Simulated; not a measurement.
What a trial cell of Al3Se relaxes into

Level of theory: DFT PBE, scalar-relativistic, plane waves, PAW. Cutoff 420 eV, Γ-centred k mesh, Gaussian smearing, no spin polarisation in the final step.

Al3Se was placed on the Cu3Au (L1_2) structure type (Pm-3m, No. 221), with Se in place of Au, Al in place of Cu, at a guessed volume.

```yaml
crystal:
  lattice:
    - [4.11373, 0.00000, 0.00000]
    - [0.00000, 4.11373, 0.00000]
    - [0.00000, 0.00000, 4.11373]
  atoms:
    - { symbol: Al, position: [0.00000, 0.50000, 0.50000] }
    - { symbol: Al, position: [0.50000, 0.00000, 0.50000] }
    - { symbol: Al, position: [0.50000, 0.50000, 0.00000] }
    - { symbol: Se, position: [0.00000, 0.00000, 0.00000] }
```

Cell and atoms relax at zero pressure; the relaxation can't lower the symmetry of the start.

The zero of energy is the elements' standard structures at the same level; no fitted shifts are applied.

(1) Describe the relaxed structure.

(2) What are its volume, energy, density and gap?

Answers

(1) It keeps Pm-3m (No. 221). The result has the Cu3Au (L1_2) structure. Conventional cell: a = 4.234 Å. Al has 4 Se at 2.99 Å and 8 Al at 2.99 Å; Se is coordinated by 12 Al at 2.99 Å.

```xyz
4
Lattice="4.2337 0.0000 0.0000 0.0000 4.2337 0.0000 0.0000 0.0000 4.2337" Properties=species:S:1:pos:R:3 pbc="T T T"
Al    0.0000    2.1168    2.1168
Al    2.1168    0.0000    2.1168
Al    2.1168    2.1168    0.0000
Se    0.0000    0.0000    0.0000
```

(2) The volume per atom is 18.97 Å³, the density is 3.50 g/cm³ and the energy over the elements is 0.15 eV/atom. The gap on the 12×12×12 mesh is 0 eV (a metal).

The final run used a 12×12×12 mesh on its 4-atom cell and 0.10 eV smearing. For metals, differences of a few meV/atom aren't resolved. A structure relaxed within its symmetry needn't be a true minimum.

Cost: 3 runs of about 0.64 core-minutes in all, on Arm Neoverse V2 (shared hosts).